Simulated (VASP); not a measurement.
# H₂O₂: intrinsic reaction coordinate

H₂O₂, molecule in box, 4 atoms in the cell. PBE, intrinsic reaction coordinate; PAW potentials O, H (PBE set).

Path: H2O2 torsion over the cis form.

## Input

INCAR.step1:
```
SYSTEM = HO
  PREC = Normal
  ENCUT = 400
  EDIFF = 1E-7
  ISMEAR = 0
  SIGMA = 0.01
  ISYM = 0
  LREAL = .FALSE.
  LASPH = .TRUE.
  NELM = 100
  ALGO = Normal
  LWAVE = .FALSE.
  LCHARG = .FALSE.
  IBRION = 2
  NSW = 100
  ISIF = 2
  EDIFFG = -0.005
  POTIM = 0.5
```

INCAR.step2, as INCAR.step1 but for:
```
- IBRION = 2
- NSW = 100
- ISIF = 2
- EDIFFG = -0.005
- POTIM = 0.5
+ IBRION = 5
+ NFREE = 2
+ POTIM = 0.015
+ NSW = 1
```

INCAR.step3, as INCAR.step2 but for:
```
- EDIFF = 1E-7
- IBRION = 5
- NFREE = 2
- POTIM = 0.015
- NSW = 1
+ EDIFF = 1E-8
+ IBRION = 44
+ NSW = 600
+ EDIFFG = -0.005
```

INCAR.step4:
```
SYSTEM = HO
  PREC = Normal
  ENCUT = 400
  EDIFF = 1E-7
  ISMEAR = 0
  SIGMA = 0.01
  ISYM = 0
  LREAL = .FALSE.
  LASPH = .TRUE.
  NELM = 100
  ALGO = Normal
  LWAVE = .FALSE.
  LCHARG = .FALSE.
  IBRION = 40
  IRC_DIRECTION = -1
  IRC_STOP = 8
  IRC_VNORM0 = 0.002
  NSW = 900
  ISIF = 2
  IRC_DELTA0 = 5E-4
```

INCAR.step5, as INCAR.step4 but for:
```
- IRC_DIRECTION = -1
+ IRC_DIRECTION = 1
```

KPOINTS:
```
k-points
0
Gamma
  1 1 1
```

POSCAR.step1:
```
HO
1.0
    8.0000000000      0.0000000000      0.0000000000
    0.0000000000      8.5000000000      0.0000000000
    0.0000000000      0.0000000000      9.0000000000
O H
2 2
Direct
    0.5000000000      0.5863597647      0.4872189687
    0.5000000000      0.4136402353      0.4872189687
    0.6049433750      0.6036178824      0.5399690798
    0.3950566250      0.3963821176      0.5399690798
```

POSCAR.step2:
```
HO
1.0
    8.0000000000      0.0000000000      0.0000000000
    0.0000000000      8.5000000000      0.0000000000
    0.0000000000      0.0000000000      9.0000000000
O H
2 2
Direct
    0.4475283125      0.5863597647      0.4872189687
    0.4475283125      0.4136402353      0.4872189687
    0.5524716875      0.6036178824      0.5399690798
    0.5524716875      0.3963821176      0.5399690798
```

POSCAR.step3:
```
HO
1.0
    8.0000000000      0.0000000000      0.0000000000
    0.0000000000      8.5000000000      0.0000000000
    0.0000000000      0.0000000000      9.0000000000
O H
2 2
Direct
    0.4475283125      0.5863597647      0.4872189687
    0.4475283125      0.4136402353      0.4872189687
    0.5524716875      0.6036178824      0.5399690798
    0.5524716875      0.3963821176      0.5399690798

   -0.0109579522     -0.0001019050      0.0194959760
    0.0109579522     -0.0001021579     -0.0194962288
    0.3476727010     -0.0003959126     -0.6153216968
   -0.3476747158     -0.0003969200      0.6153247190
```

POSCAR.step4:
```
HO                                      
   1.00000000000000     
     8.0000000000000000    0.0000000000000000    0.0000000000000000
     0.0000000000000000    8.5000000000000000    0.0000000000000000
     0.0000000000000000    0.0000000000000000    9.0000000000000000
  O               H             
     2     2
Direct
     0.4483347853697063    0.5871110753836689    0.4877518960072681
     0.4483257393598695    0.4128890922898857    0.4877657079321675
     0.5516599310835811    0.6158788596745629    0.5394450729262874
     0.5516795442209963    0.3841209885565307    0.5394134200925506
 
 -0.23929758E+00 -0.31785928E-02  0.43095034E+00
  0.23417808E+00  0.66977006E-02 -0.42953172E+00
  0.25595746E+00  0.16906480E-02 -0.44182111E+00
 -0.25083832E+00 -0.53869501E-02  0.44040298E+00
```

Commands (each step's output is kept before the next begins):
```
cat potpaw_PBE.64/O/POTCAR potpaw_PBE.64/H/POTCAR > POTCAR
cp INCAR.step1 INCAR
cp POSCAR.step1 POSCAR
mpirun -np 4 vasp_gam > vasp.out
cp INCAR.step2 INCAR
cp POSCAR.step2 POSCAR
mpirun -np 4 vasp_gam > vasp.out
# the block under the positions in POSCAR is the starting axis: the most unstable mode of the Hessian, divided by the root of the mass
cp INCAR.step3 INCAR
cp POSCAR.step3 POSCAR
mpirun -np 4 vasp_gam > vasp.out
# POSCAR is the CONTCAR of the converged dimer run, with its unstable direction
cp INCAR.step4 INCAR
cp POSCAR.step4 POSCAR
mpirun -np 4 vasp_gam > vasp.out
# POSCAR is the CONTCAR of the converged dimer run, with its unstable direction
cp INCAR.step5 INCAR
mpirun -np 4 vasp_gam > vasp.out
```

## Result

- Barrier from the relaxed minimum (eV): 0.294

Energy along the reaction coordinate:

| Coordinate (Å) | Energy from the saddle (eV) |
|---|---|
| -1.186 | -0.298 |
| -1.032 | -0.291 |
| -0.868 | -0.264 |
| -0.755 | -0.234 |
| -0.646 | -0.197 |
| -0.512 | -0.143 |
| -0.414 | -0.103 |
| -0.312 | -0.064 |
| -0.162 | -0.020 |
| -0.029 | -0.001 |
| 0.069 | -0.005 |
| 0.197 | -0.029 |
| 0.341 | -0.075 |
| 0.438 | -0.113 |
| 0.539 | -0.154 |
| 0.671 | -0.205 |
| 0.775 | -0.240 |
| 0.886 | -0.268 |
| 1.052 | -0.293 |
| 1.187 | -0.298 |

VASP 6.6.1 took 1285 s on 4 cores (Intel Xeon Platinum 8488C (Sapphire Rapids)), a shared host.
